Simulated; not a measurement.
CsH (wurtzite) (it has left that coordination) was relaxed with 3 functionals, cell and atoms free, the symmetry of the start kept (meshes: PBE 6×6×4, r2SCAN 6×6×4, PBEsol 6×6×4). Note: simulated data, non-magnetic, for a generated structure that need not be the stable one.

The PBE result:
```yaml
crystal:
  lattice:
    - [5.34982, 0.00000, 0.00000]
    - [-2.67491, 4.63308, 0.00000]
    - [0.00000, 0.00000, 6.40621]
  atoms:
    - { symbol: Cs, position: [0.33333, 0.66667, 0.93751] }
    - { symbol: Cs, position: [0.66667, 0.33333, 0.43751] }
    - { symbol: H, position: [0.33333, 0.66667, 0.43749] }
    - { symbol: H, position: [0.66667, 0.33333, 0.93749] }
```

It is hexagonal, P6_3/mmc (No. 194); conventional cell a = 5.350 Å, c = 6.406 Å, 39.70 Å³ an atom. Around Cs lie 5 H at 3.09–3.20 Å; around H lie 5 Cs at 3.09–3.20 Å. The cell started from the wurtzite prototype, but the relaxation took it to the higher symmetry P6_3/mmc (No. 194), so the name no longer describes it.

Q: Order the functionals by the relaxed volume, smallest first.
A. PBEsol
B. PBE
C. r2SCAN

A: A (36.83 Å³/atom), C (39.21 Å³/atom), B (39.70 Å³/atom).

Q: What lattice does r2SCAN give?

A: a = 5.339 Å, c = 6.352 Å; the volume differs by -1.2 % from PBE's. Around Cs lie 5 H at 3.08–3.18 Å; around H lie 5 Cs at 3.08–3.18 Å.

Q: How does the cell change with PBEsol?

A: a = 5.225 Å, c = 6.231 Å; the volume differs by -7.2 % from PBE's. Cs has 5 H at 3.02–3.12 Å; H has 5 Cs at 3.02–3.12 Å.

Q: Held at the r2SCAN cell, what mean stress does PBE find, and does its sign point to its own minimum?

A: Yes. PBE +0.09 GPa, and its relaxed volume is +1.3 % from r2SCAN's. Compression counts positive, so a positive stress asks for a larger cell.

Wall time of the runs with 4 atoms in the input: PBE band structure, 4.8 s; PBEsol relaxation, 11 s; r2SCAN relaxation, 17 s; PBE relaxation, 29 s. They ran on 2 threads (processor not recorded). Each time covers all that its run computed. The program was a development build.
